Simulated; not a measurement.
**What DFT gives for Nb**

```
Nb
1.0
     3.08108   -0.02771   -0.02438
    -1.56453    2.66153    0.00245
    -0.03847   -0.01775    4.68439
Nb
2
Cartesian
  -0.0876 1.8147 1.1495
  1.5322 0.8698 3.5165
```

Level: r2SCAN, spin-orbit coupling; 500 eV; 7×7×4 (shifted by 0.5, 0.5, 0.5 steps) mesh; fermi-dirac occupations (width 0.0189 eV); the program, fixed geometry.

The state carries no moments; the state need not be the lowest.

(1) Metal or insulator?

(2) What does the stress say?

(3) Which atom feels the largest force, and which way?

Origin: a cell with some sites substituted, so it need not be a known compound. Caveats: the k mesh is coarse if the cell is a metal.

## Answers

(1) It is a metal, with about 3 states/eV a cell as the mean within 0.25 eV of the Fermi level, mostly Nb d (92 %).

(2) The pressure is -4.3 GPa (compression positive), so with the atoms held at these fractions the cell would first shrink. The principal stresses -8.6, -4.5, 0.2 GPa differ, so its shape would change too.

(3) The largest is on Nb1 (and as large on other atoms): 0.32 eV/Å, components (-0.22, 0.07, 0.23). It makes 108° with the line to a nearest neighbour, Nb2 at 2.84 Å.

Cost: the run behind this (2 atoms in its input) took 49 s (wall time) on 2 threads (processor not recorded). The program was a development build.
